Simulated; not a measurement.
Theory: DFT PBE, scalar-relativistic, plane waves, PAW. All cells share a 420 eV cutoff and Γ-centred k meshes spaced at most about 0.3 Å⁻¹ (about 0.25 or finer for metals, 2π included). No spin polarisation in the final relaxations.

These are static total energies at zero pressure. All come from trial cells, and lower structures may exist.

Question: Which of these relaxed structures of Al2SiSe is the lowest in energy?
A.

```cif
data_structure
_symmetry_space_group_name_H-M 'P-3m1'
_symmetry_Int_Tables_number 164
_cell_length_a 3.4933
_cell_length_b 3.4933
_cell_length_c 7.0365
_cell_angle_alpha 90.000
_cell_angle_beta 90.000
_cell_angle_gamma 120.000
_cell_volume 74.36
loop_
_atom_site_label
_atom_site_type_symbol
_atom_site_symmetry_multiplicity
_atom_site_Wyckoff_symbol
_atom_site_fract_x
_atom_site_fract_y
_atom_site_fract_z
_atom_site_occupancy
Al1 Al 2 d 0.33333 0.66667 0.25613 1
Si1 Si 1 b 0.00000 0.00000 0.50000 1
Se1 Se 1 a 0.00000 0.00000 0.00000 1
```

B.

```cif
data_structure
_symmetry_space_group_name_H-M 'P6_3mc'
_symmetry_Int_Tables_number 186
_cell_length_a 4.1039
_cell_length_b 4.1039
_cell_length_c 13.5464
_cell_angle_alpha 90.000
_cell_angle_beta 90.000
_cell_angle_gamma 120.000
_cell_volume 197.58
loop_
_atom_site_label
_atom_site_type_symbol
_atom_site_symmetry_multiplicity
_atom_site_Wyckoff_symbol
_atom_site_fract_x
_atom_site_fract_y
_atom_site_fract_z
_atom_site_occupancy
Al1 Al 2 a 0.00000 0.00000 0.99099 1
Al2 Al 2 a 0.00000 0.00000 0.80019 1
Si1 Si 2 b 0.33333 0.66667 0.02857 1
Se1 Se 2 b 0.33333 0.66667 0.21628 1
```

Answer: B. It has space group P6_3mc (No. 186); the next, A, with space group P-3m1 (No. 164), lies 43 meV/atom higher. Counting Al or Si atoms around Se (for each partner element, those within 1.25 times its shortest distance or 1.15 times the sum of covalent radii, where it is the nearest in units of that sum or under 1.3), the lowest has Se 4 and the next has Se 6.

Cells relaxed within their symmetry can be saddle points. Some candidate types were left out of the draw beforehand, so a known form may be missing.

Cost: of two of the runs behind this (PBE cell relaxation; inputs of 4 to 8 atoms), the shorter took 85 s of wall time and the longer 93 s, on one thread of AMD EPYC 7B13 (Zen 3). Launch command: `dft run input.yaml --threads 1 --pin off --max-ram 2560MiB --backend cpu --events-out ev --progress --plain --runs-dir out`. The hosts were shared, so the times are rough. The program was a development build.
